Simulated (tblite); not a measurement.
## LaN: one setting at a time in tblite

Simulated with tblite 0.8.0. This is a test of settings. The cell was built from a prototype and was relaxed with r2SCAN in plane waves (unnamed code). It may be hypothetical. It is a single sheet, repeated along a and b, with vacuum along c. All runs are without spin polarisation.

The sheet's in-plane cell has a = 4.039 Å, b = 4.039 Å (γ = 120.0°), and its outermost atoms lie 0.01 Å apart along the normal. La is surrounded by 3 N at 2.33 Å; N is surrounded by 3 La at 2.33 Å.

The base run uses GFN2-xTB on a cluster of 18 atoms.

```python
import json
from ase import Atoms
from ase.build import make_supercell
from ase.units import Bohr, GPa, Hartree
from tblite.interface import Calculator

atoms = Atoms(['La', 'N'],
              cell=[[4.03949529, 0.0, 0.0], [-2.01974764, 3.49830554, 0.0], [0.0, 0.0, 24.6]],
              scaled_positions=[[0.333333333, 0.666666667, 0.333224924], [0.666666667, 0.333333333, 0.333441743]],
              pbc=True)
cluster = make_supercell(atoms, [[3, 0, 0], [0, 3, 0], [0, 0, 1]])
calc = Calculator('GFN2-xTB', cluster.numbers, cluster.positions / Bohr, lattice=cluster.cell[:] / Bohr, periodic=cluster.pbc)
calc.set('temperature', 0.02 / Hartree)
calc.set('max-iter', 150)
res = calc.singlepoint()
levels = res.get('orbital-energies') * Hartree
nv = round(res.get('orbital-occupations').sum() / 2)
cells = len(cluster) // len(atoms)
out = {'energy_per_cell': res.get('energy') * Hartree / cells, 'homo': levels[nv - 1], 'lumo': levels[nv],
       'stress': (-res.get('virial') * Hartree / cluster.get_volume() / GPa).tolist(), 'charges': res.get('charges')[:len(atoms)].tolist(), 'electrons': 2 * nv / cells}
json.dump(out, open('results.json', 'w'))
for key, value in out.items():
    print(key, value)
```

Command: `python run.py`. It took 1.4 s on 1 thread of Arm Neoverse N1, with other jobs on the host, peak memory 0.092 GiB.

It converged with no gap at the points read. xTB was fitted to molecules, so gaps, charges and pressures of solids can be far off.

Each further run moved one setting: accuracy (scale of the thresholds); temperature (electronic temperature in eV); method (Hamiltonian); cluster (size of the cluster in conventional cells). Changes are from the base run, which isn't itself converged in every setting; energies of another Hamiltonian, functional, basis or charge aren't compared, and those at a high electronic temperature are mostly its entropy term.

| setting | how it ended | gap change (eV) | energy change (meV/atom) | pressure change (GPa) | time (s) |
| --- | --- | --- | --- | --- | --- |
| accuracy = 0.01 | converged | 0.00 | 0.0 | – | 1.5 |
| temperature = 0.3 | converged | 0.24 | -291.3 | – | 1.2 |
| method = IPEA1-xTB | converged | 0.00 | – | – | 1.1 |
| accuracy = 1000.0 (poor on purpose) | converged | 0.00 | 0.1 | – | 1.1 |
| cluster = 1x1x1 (poor on purpose) | converged | 1.66 | -1125.8 | – | 0.92 |
| cluster = 4x4x1 | not converged | – | – | – | 3.5 |

accuracy = 0.01 changes nothing that matters here. accuracy = 1000.0 changes nothing that matters here. With cluster = 4x4x1 the cycle ended unconverged.

The end of the log, shortened, for cluster = 4x4x1:

```
    142     -64.80807566572  -1.3440442E-08   1.7427008E-04
    143     -64.80807571426  -4.8546042E-08   1.6488411E-04
    144     -64.80807572053  -6.2680670E-09   1.6196463E-04
    145     -64.80807572191  -1.3757813E-09   1.6231512E-04
    146     -64.80807571115   1.0759095E-08   1.5786555E-04
    147     -64.80807571757  -6.4243864E-09   1.5186064E-04
    148     -64.80807572987  -1.2291807E-08   1.5082563E-04
    149     -64.80807572755   2.3175630E-09   1.5093735E-04
    150     -64.80807573779  -1.0239575E-08   1.4801733E-04
------------------------------------------------------------
 total:                                   2.667 sec
tblite.exceptions.TBLiteRuntimeError: SCF not converged in 150 cycles
```

The runs are scalar-relativistic, without spin-orbit coupling.
